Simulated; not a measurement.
# S (fcc type): a single-point run

Wanted: a converged single-point run for S (fcc type), and a check of what comes out.

Computed with an electronic-structure code (DFT, PBE, all-electron PAW with datasets made for the crystal, scalar-relativistic, unless a step's input says otherwise).

2 further runs of the same task are left out: 1 that didn't finish, 1 set aside as unsound or not needed.

## Step 1: The system as given

Symmetry: I4/mmm, No. 139, tetragonal system. The conventional cell has a = 2.765 Å, b = 2.765 Å, c = 4.147 Å, α = 90.00°, β = 90.00°, γ = 90.00°. S (site symmetry 4/mmm) has 12 S at 2.77 to 2.85 Å as nearest neighbours.

Structure file:

```
CELL_PARAMETERS angstrom
0.00000 1.95524 2.07372
1.95524 0.00000 2.07372
1.95524 1.95524 0.00000
ATOMIC_POSITIONS crystal
S 0.00000 0.00000 0.00000
```

## Step 2: The run

The input, input.yaml:

```yaml
crystal:
  lattice:
    - [0.0, 1.95523718, 2.0737168471]
    - [1.95523718, 0.0, 2.0737168471]
    - [1.95523718, 1.95523718, 0.0]
  atoms:
    - { symbol: S, position: [0.0, 0.0, 0.0] }
kpoints:
  mp_grid: { grid: [16, 15, 17] }
scf:
  occupations: { method: fermi_dirac, width: 0.03 }
  max_iter: 50
hamiltonian:
  xc: pbe
  pseudopotentials: { kind: all_electron, datasets: crystal }
output:
  forces: true
  stress: true
  eigenvalues: true
  efg: { contact_densities: true }
```

Command:

```console
dft run input.yaml --threads 1 --pin off --max-ram 2048MiB --backend cpu --events-out ev --progress --plain --runs-dir out
```

What happens when this is run?

The program finished normally, with warnings (crystal datasets made, printed levels off, symmetry narrowed by mesh). Its log warns: «crystal.symmetry: narrowed to the stabiliser of the k-point mesh — unitary ops 16 → 2; excluded 14 operations that carry a point of the 16×15×17 mesh (shift [0, 0 ...»

Look at the input: kpoints.mp_grid.grid is [16, 15, 17]. The mesh doesn't respect the lattice's symmetry: fewer operations survive, and spurious anisotropy appears.

The test: set kpoints.mp_grid.grid to [16, 16, 16].

Of two timed runs behind this, the shorter took 6.4 s of wall time and the longer 34 s, on one thread of Arm Neoverse V1. The hosts were shared, so the times are rough. The program was a development build.
